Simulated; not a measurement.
Energy ranking of Mg5CdSe6 structures

Computed with DFT PBE, scalar-relativistic, plane waves, PAW. All cells share a 420 eV cutoff and Γ-centred k meshes spaced at most about 0.3 Å⁻¹ (2π included). No spin polarisation.

Energies over the elements count from the elements' standard structures at the same level, with no fitted energy shifts.

All energies are static (0 K, no zero-point motion). Only the structures computed here compete, so a lower one can exist. Kohn–Sham gaps at this level usually fall short of measured ones. The reference form of Se is held partly by dispersion forces, which this level lacks.

Invented guesses were relaxed alike, and ends that match in structure were merged. ΔE counts from the first row. Coordination counts Se atoms around Cd and Mg (those within 1.25 times the shortest such distance or 1.15 times the sum of covalent radii, 1.27 where that leaves under three). The ends were matched against large subsets of the Crystallography Open Database and the Materials Project, so a missing match doesn't prove that a structure is unreported.

```csv
#,reached from,type and space group,atoms,Å³/atom,coordination,ΔE (meV/atom),gap on mesh (eV),in databases
1,Mg and Cd ordered on zinc blende sites,P-4m2 (No. 115),12,27.4,"Mg 4, Cd 4",0,2.00,no match
2,Mg and Cd ordered on zinc blende sites,P3m1 (No. 156),12,27.4,"Mg 4, Cd 4",1,1.68,no match
3,Mg and Cd ordered on rock salt sites,P-3m1 (No. 164),12,21.4,"Mg 6, Cd 6",42,1.10,no match
```

The first two are tied within the noise. The first: Space group P-4m2 (No. 115), tetragonal, a = 4.270 Å, c = 18.027 Å. Mg on a site of symmetry 2mm is surrounded by 4 Se at 2.60 Å; Mg on a second site of symmetry 2mm has 4 Se at 2.59–2.60 Å; Mg on a site of symmetry -4m2 is surrounded by 4 Se at 2.60 Å; Cd has 4 Se at 2.67 Å; Se on its first site has 4 Mg at 2.60 Å; 2 more sites not described. Its energy over the elements is −1.150 eV/atom. A negative formation energy is needed for stability but isn't enough: competing phases decide. An observed structure of this formula, if there is one, may be missing.

```
Mg Cd Se
1.0
     4.27006    0.00000    0.00000
     0.00000    4.27006    0.00000
     0.00000    0.00000   18.02730
Mg Cd Se
5 1 6
Direct
  0.00000 0.00000 0.66459
  0.50000 0.50000 0.82922
  0.50000 0.50000 0.17078
  0.00000 0.00000 0.33541
  0.50000 0.50000 0.50000
  0.00000 0.00000 0.00000
  0.50000 0.00000 0.74691
  0.00000 0.50000 0.91085
  0.50000 0.00000 0.08915
  0.00000 0.50000 0.25310
  0.50000 0.00000 0.41771
  0.00000 0.50000 0.58229
```

The second: Space group P3m1 (No. 156), trigonal, a = 4.265 Å, c = 20.866 Å. Mg on its first site has 4 Se at 2.60 Å; Mg on its second site has 4 Se at 2.60 Å; Cd has 4 Se at 2.65–2.67 Å; Se on its first site is surrounded by 4 Mg at 2.60 Å; 8 more sites not described. Counting Se atoms around Cd and Mg, the first and the second both have Mg 4, Cd 4. Shaken at random and relaxed again, row 1 came back. Cells without such a test can be saddle points.

```
CELL_PARAMETERS angstrom
4.26547 0.00000 0.00000
-2.13273 3.69400 0.00000
0.00000 0.00000 20.86635
ATOMIC_POSITIONS crystal
Mg 0.33333 0.66667 0.00130
Mg 0.00000 0.00000 0.16639
Mg 0.66667 0.33333 0.33151
Mg 0.33333 0.66667 0.49636
Mg 0.66667 0.33333 0.83607
Cd 0.00000 0.00000 0.66816
Se 0.33333 0.66667 0.12574
Se 0.00000 0.00000 0.29084
Se 0.66667 0.33333 0.45597
Se 0.33333 0.66667 0.62072
Se 0.00000 0.00000 0.79632
Se 0.66667 0.33333 0.96062
```
